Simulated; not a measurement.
# Calculated with an electronic-structure code: VO, settings compared

Input:

```yaml
crystal:
  lattice:
    - [4.29223151, 2.14611575, 2.14611575]
    - [2.14611575, 4.29223151, 2.14611575]
    - [2.14611575, 2.14611575, 4.29223151]
  atoms:
    - { symbol: V, position: [0.0, 0.0, 0.0], spin: 2.3 }
    - { symbol: V, position: [0.5, 0.5, 0.5], spin: -2.3 }
    - { symbol: O, position: [0.25, 0.25, 0.25] }
    - { symbol: O, position: [0.75, 0.75, 0.75] }
kpoints:
  mp_grid: { grid: [7, 7, 7], shift: [0, 0, 0] }
magnetization:
  spin_polarized: true
scf:
  occupations: { method: fermi_dirac, width: 0.083 }
hamiltonian:
  pseudopotentials: { kind: paw }
  xc: r2scan
  hubbard:
    sites: [{ species: V, l: d, u_eff: 3.5 }]
    projectors: all-electron-ortho-atomic
basis:
  ecutwfc: 500
output:
  forces: true
  stress: true
  eigenvalues: true
  write_density: true
  write_potential: true
  elf: true
  volumetric_format: npy
```

Run with:

```bash
dft run input.yaml --threads 1 --pin off --max-ram 2560MiB --backend cpu --events-out ev --progress --plain --runs-dir out
```

Origin of the cell: a known structure type with other elements, at an estimated volume, so it need not be a known compound.

Output of this run (shortened):

```
basis.fft_grid_basis auto: the FFT boxes are laid along the combinations [[1, -1, 0], [0, 1, 0], [0, -1, 1]] of the cell's own vectors, 3.035, 5.257 and 3.035 Å long. The dense box has 24×40×24 points. […]
V: projections on atomic orbitals take those of the free atom [Ne] 3s2 3p6 3d3 4s2, of charge +0.00 (hamiltonian.pseudopotentials.projection_atoms); the dataset's partial waves leave at most […]
O: projections on atomic orbitals take those of the free atom [He] 2s2 2p4, of charge +0.00 (hamiltonian.pseudopotentials.projection_atoms); the dataset's partial waves leave at most 1.9e-8 o […]
Pseudopotentials: kind: paw
Pseudopotential: V, paw, valence charge 13, recommended cutoff 500 eV (meta_gga), V.paw
Pseudopotential: O, paw, valence charge 6, recommended cutoff 500 eV (meta_gga), O.paw
Functional definition: r2SCAN
  exchange = r2scan_x(k0 = k0, k1 = k1, a1 = a1)
  correlation = r2scan_c
Crystal: 4 atoms, lattice volume = 39.538 Å³
Basis set: ecut = 500 eV, 1033 PW (Γ), FFT grids on a1−a2, a2, −a2+a3, exchange–correlation on 96×160×96 points (64 copies of the dense FFT grid, shifted against one another)
[… 13 lines left out …]
Starting moments: Σ|m| = 4.6 μB on 2 of 4 sites
Starting magnetic order: antiferromagnet; a translation exchanges its spin sublattices: spin-degenerate at every k-point
Functional: x = r2scan, c = r2scan; τ floored in thin density (d = 2e-4 eV/Å³)
SCF iter   1: F=—  HF=-6967.278612 eV  Δρ=9.08e-2  dr2=6.89e0  dr2_τ=1.24e-1  dr2_m=1.04e0  M=0.000 μB ∫|m|=6.019 μB
SCF iter   2: F=—  HF=-6969.127004 eV  Δρ=3.99e-2  dr2=1.38e0  dr2_τ=3.33e-2  dr2_m=6.57e-2  M=0.000 μB ∫|m|=5.958 μB  defer=15  κ⁻¹=1.0e0(r=1)
SCF iter   3: F=—  HF=-6970.654464 eV  Δρ=2.05e-2  dr2=2.36e-1  dr2_τ=8.91e-3  dr2_m=1.62e-2  M=0.000 μB ∫|m|=5.861 μB  defer=16  κ⁻¹=4.5e-2(r=2)
SCF iter   4: F=—  HF=-6971.542699 eV  Δρ=8.36e-3  dr2=2.30e-2  dr2_τ=1.32e-3  dr2_m=3.97e-3  M=0.000 μB ∫|m|=5.812 μB  defer=17  κ⁻¹=9.2e-4(r=3)
SCF iter   5: F=—  HF=-6971.954817 eV  Δρ=2.30e-3  dr2=7.38e-4  dr2_τ=1.86e-4  dr2_m=1.34e-3  M=0.000 μB ∫|m|=5.802 μB  defer=61  κ⁻¹=1.2e-5(r=4)
[… 7 lines left out …]
SCF iter  13: F=—  HF=-6972.350837 eV  Δρ=2.88e-4  dr2=9.24e-6  dr2_τ=7.42e-7  dr2_m=2.30e-5  M=0.000 μB ∫|m|=5.748 μB  defer=94  κ⁻¹=5.5e-3(r=3)
SCF iter  14: F=—  HF=-6972.350893 eV  Δρ=1.84e-4  dr2=3.11e-6  dr2_τ=2.94e-7  dr2_m=9.69e-6  M=0.000 μB ∫|m|=5.747 μB  defer=92  κ⁻¹=1.3e-3(r=4)
SCF iter  15: F=—  HF=-6972.350937 eV  Δρ=8.21e-5  dr2=1.55e-6  dr2_τ=5.21e-8  dr2_m=1.52e-6  M=0.000 μB ∫|m|=5.745 μB  defer=92  κ⁻¹=2.0e-4(r=5)
SCF iter  16: F=—  HF=-6972.350946 eV  Δρ=4.02e-5  dr2=2.02e-7  dr2_τ=2.45e-8  dr2_m=4.20e-7  M=0.000 μB ∫|m|=5.744 μB  defer=92  κ⁻¹=6.6e-6(r=6)
SCF iter  17: F=-6972.350948 eV  HF=-6972.350948 eV  Δρ=1.02e-5  dr2=1.11e-8  dr2_τ=1.21e-9  dr2_m=3.06e-8  M=0.000 μB ∫|m|=5.745 μB
SCF 1 converged in 17 iterations: F = -6972.350948 eV  dr2 = 1.11e-8
this state was not tested for a lower state beside it, because the mixer in use, unlike msr1, does not test its closes by its own steps (another_mixer; see scf.mixing.algorithm and scf.lower_state_search)
SCF converged after 17 iterations
Magnetization: 0.0000 μB (19.0000 up, 19.0000 down)
Absolute magnetization: 5.7353 μB (∫|ρ↑−ρ↓|, with the PAW one-centre terms)
Spin contamination: 2.8957 ħ² per cell (⟨S²⟩ above its minimum at these occupations)
Per-site moments (μB) at R_I (Å): [(2.274815, 0.885273), (-2.274815, 0.885273), (3.525e-16, 0.885273), (-3.728e-16, 0.885273)]
Free energy (F): -6972.350948 eV
Harris-Foulkes:  -6972.350948 eV  (|F-HF|=4.79e-8)
Internal energy: -6972.350948 eV  (E = F + TS)
E sigma→0 (E₀):  -6972.350948 eV
Fermi energy:    16.269906 eV
--- Per-component energies (eV) ---
  E_band       = -304.819485
  E_kinetic    = 1030.745960
  E_local      = -2346.422158  (includes V_loc(G=0)·N_el)
  E_nonlocal   = 21.453243
  E_hartree    = 1019.902802
  E_xc         = -400.180854
  E_vxc        = -578.749846  (∫ρ·V_xc dr)
  E_hubbard    = 2.109839  (on-site DFT+U / exact-exchange correction)
  E_vhub       = -8.376532  (the Hubbard potential's part of the band-sum identity)
  E_paw        = -2575.873498  (= ΣΔE_a)
  E_vpaw       = -501.005816  (= ΣTr[D̂ρ^β])
  E_aug_tail   = 0.002467  (compensation charges beyond the density's cutoff)
  E_vtau       = 37.726099  (kinetic-family band-sum trace: ∫τ·v_τ [+ j·A + Jᵃ·Aᵃ] dr)
  E_ewald      = -3723.493306
[… 5 lines left out …]
  atom   1  V     -0.000000    -0.000000     0.000000
  atom   2  V      0.000000     0.000000     0.000000
  atom   3  O     -0.000000    -0.000000    -0.000000
  atom   4  O      0.000000     0.000000     0.000000
  max |Σ_I F_I| component: 0.0 eV/Å
--- Stress (GPa, compression-positive) ---
       14.380089      -3.861815      -3.861815
       -3.861815      14.380089      -3.861815
       -3.861815      -3.861815      14.380089
  P = ⅓ Tr σ = 14.3801 GPa (143.801 kbar)
Occupation matrices written to <dir>
```

The same input was run again with these changes:

1. `kpoints.mp_grid.grid` [7, 7, 7] → [5, 5, 5]
2. `kpoints.mp_grid.grid` [7, 7, 7] → [5, 5, 5]; `basis.ecutwfc` 500 → "600 eV"
3. `scf.mixing.preconditioner` default → none; `hamiltonian.xc` r2scan → pbesol; `scf.mixing.algorithm` default → msr1; `scf.mixing.beta` default → 0.7
4. `crystal.symmetry` default → { detect: false }; `kpoints.mp_grid.grid` [7, 7, 7] → [4, 4, 4]; `hamiltonian.hubbard` { sites: [{ species: V, l: d, u_eff: 3.5 }], projectors: all-electron-ortho-atomic } → { sites: [{ species: V, l: d, u_eff: 5.0 }], double_counting: fll }

```
 run        end  SCF iterations  P (GPa)  max force component (eV/Å)  moment (μB)  ΔE(σ→0) (meV/atom)
base  converged              17    14.38                       0.000         0.00                   0
   1  converged              16    14.37                       0.000         0.00               -0.02
   2  converged              16    14.33                       0.000         0.00               -2.49
   3  converged              11     7.63                       0.000         0.00                   –
   4  converged              16    18.57                       0.000         0.00                   –
```

Energies are compared only where functional, datasets, charge and starting cell are the same.

Not properties of the system: run 4 (too coarse or loose: `kpoints.mp_grid.grid` = [4, 4, 4]).

Caveats of the base run: one start, so the magnetic state may not be the lowest.

Time of the base run: 18 s on 1 thread of Intel(R) Xeon(R) Platinum 8259CL CPU @ 2.50GHz (Skylake/Cascade Lake), on a shared host, peak memory 0.64 GiB, from the program's own first density.
